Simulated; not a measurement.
ThN in the CrB-type structure

Computed with an electronic-structure code (plane waves, PAW, 420 eV cutoff): PBE, scalar-relativistic, no spin polarisation, Γ-centred 10×10×10 mesh, 0.05 eV Gaussian smearing; PAW files: the program's generated set soft_2.

```yaml
crystal:
  lattice:
    - [1.73366, -7.06906, 0.00000]
    - [1.73366, 7.06906, 0.00000]
    - [0.00000, 0.00000, 3.47060]
  atoms:
    - { symbol: Th, position: [0.85077, 0.14923, 0.25000] }
    - { symbol: Th, position: [0.14923, 0.85077, 0.75000] }
    - { symbol: N, position: [0.68338, 0.31662, 0.25000] }
    - { symbol: N, position: [0.31662, 0.68338, 0.75000] }
```

The start was a prototype's sites filled with these elements. The Crystallography Open Database lists the compound in space group Fm-3m (rock salt), so this is a trial structure.

The run above is the reference. The same cell was run again with other input settings; several of them aren't fit for production, so the rows show the settings' effect and aren't properties of the material.

```tsv
keys changed	outcome	ΔE (meV/atom)	P (GPa)	gap on the mesh (eV)	cell moment (μB)	largest force component (eV/Å)	SCF iterations	rough core-seconds	new warnings
none (reference)	converged	0.0	0.0	metal	–	0.002	–	–	–
kpoints.mp_grid.grid: [10, 10, 10] → [5, 5, 5]; scf.initial_density.chi_scale: 0.3	converged	7.0	-0.1	metal	–	0.279	9	5	–
kpoints.mp_grid.grid: [10, 10, 10] → [5, 5, 5]; scf.eigensolver.kind: "davidson"; basis.precision: "f64"; basis.ecutwfc: 420 → "800 eV"	converged	3.7	-0.1	metal	–	0.282	9	13	–
scf.occupations.width: 0.05 → 0.3; scf.occupations.method: "gaussian" → "methfessel_paxton"	converged	0.0	0.0	metal	–	0.011	8	30	–
kpoints.mp_grid.shift: [0.5, 0.5, 0.5]; scf.convergence.dr2_threshold: 1e-05; hamiltonian.hubbard: {"sites": [{"species": "Th", "l": "f", "u_eff": 2.0}], "double_counting": "amf"}	converged	–	-0.1	metal	–	0.052	8	28	filled band counts differ across k points; force scf threshold loose; stress scf threshold loose
hamiltonian.dispersion: "d3bj"; scf.occupations.width: 0.05 → null; scf.occupations.method: "gaussian" → "tetrahedron"	converged	–	-2.4	metal	–	0.028	8	24	band table not solved further; tetrahedron derivatives may miss energy slope
basis.xc_grid: 1	converged	0.0	0.0	metal	–	0.002	8	23	–
crystal.symmetry: {"detect": false}	converged	0.0	0.0	metal	–	0.002	8	160	–
```

ΔE is the energy with the smearing extrapolated to zero. It is left out where the change alters the Hamiltonian or the spin treatment. The varied runs start from atomic densities (corrected by the program's trained start where that serves), with the default search for lower states unless a row changes it.

What happens with these changes: hamiltonian.xc: "pbe" → "r2scan"; basis.ecutwfc: 420 → "58.8 Ry"?

outcome converged, P (GPa) -0.1, gap on the mesh (eV) metal, largest force component (eV/Å) 0.064, SCF iterations 9, rough core-seconds 140.

The pair part of a dispersion correction pulls inward (a three-body part mostly pushes out), and in metals and ionic crystals with large ions it often overbinds.

1 further run (cut off, refused for memory, with changed atoms or starts, or in doubt) is left out.

Of the reference: These numbers lack spin–orbit coupling.

Hardware for the timed runs behind this: 2 threads of Arm Neoverse V1. The hosts were shared with other jobs. The program was a development build.
